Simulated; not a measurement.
Method: DFT PBE, scalar-relativistic, plane waves, PAW. All cells share a 420 eV cutoff and Γ-centred k meshes spaced at most about 0.3 Å⁻¹ (about 0.25 or finer for metals, 2π included). No spin polarisation.

Each guess is relaxed in cell and atoms at zero pressure, on a coarse mesh first where it starts far from rest and then on a converged one. The steps can't lower the symmetry of the start, but it can rise. Energies are static (0 K, no zero-point motion).

Two unrelaxed guesses for Hf₄Al₃Cl:

A.

```
CELL_PARAMETERS angstrom
-3.41303 3.41303 3.41303
3.41303 -3.41303 3.41303
3.41303 3.41303 -3.41303
ATOMIC_POSITIONS crystal
Hf 0.38040 0.38040 0.38040
Hf 0.61960 0.00000 0.00000
Hf 0.00000 0.00000 0.61960
Hf 0.00000 0.61960 0.00000
Al 0.00000 0.50000 0.50000
Al 0.50000 0.00000 0.50000
Al 0.50000 0.50000 0.00000
Cl 0.00000 0.00000 0.00000
```

B.

```
CELL_PARAMETERS angstrom
4.42962 0.00000 0.00000
-2.21481 3.83617 0.00000
0.00000 0.00000 8.90383
ATOMIC_POSITIONS crystal
Hf 0.66667 0.33333 0.20715
Hf 0.66667 0.33333 0.79285
Hf 0.66667 0.33333 0.00000
Hf 0.00000 0.00000 0.50000
Al 0.33333 0.66667 0.00000
Al 0.66667 0.33333 0.41506
Al 0.66667 0.33333 0.58494
Cl 0.33333 0.66667 0.50000
```

Problem. Do they relax into the same structure? If not, which is lower?

Solution. No. A ends lower, by 1.45 eV/atom. A: I-43m at 19.9 Å³/atom → I-43m at 19.5 Å³/atom; B: P-6m2 at 18.9 Å³/atom → P-6m2 at 29.2 Å³/atom. Counting Al or Hf atoms around Cl (for each partner element, those within 1.25 times its shortest distance or 1.15 times the sum of covalent radii, where it is the nearest in units of that sum or under 1.3), the end of A has Cl 4 and the end of B has Cl 3. End of A. Conventional cell: a = 6.788 Å. Around Hf lie 1 Cl at 2.46 Å, 3 Al at 2.82 Å, 3 Al at 3.13 Å, 1 Cl at 3.42 Å and 6 Hf at 3.48 Å; Al has 4 Hf at 2.82 Å, 4 Hf at 3.13 Å, 2 Cl at 3.39 Å and 4 Al at 3.39 Å; Cl is surrounded by 4 Hf at 2.46 Å and 6 Al at 3.39 Å. End of B. Conventional cell: a = 4.358 Å, c = 14.211 Å. Around Hf on a site of symmetry 3m lie 1 Hf at 2.54 Å and 1 Al at 2.72 Å; around Al on a site of symmetry -6m2 lie 3 Hf at 2.52 Å; around Cl lie 3 Hf at 2.52 Å and 6 Al at 3.13 Å; 3 more sites not described.

Ends held by symmetry can be saddle points. Spin–orbit coupling, which can matter for Hf, is left out.
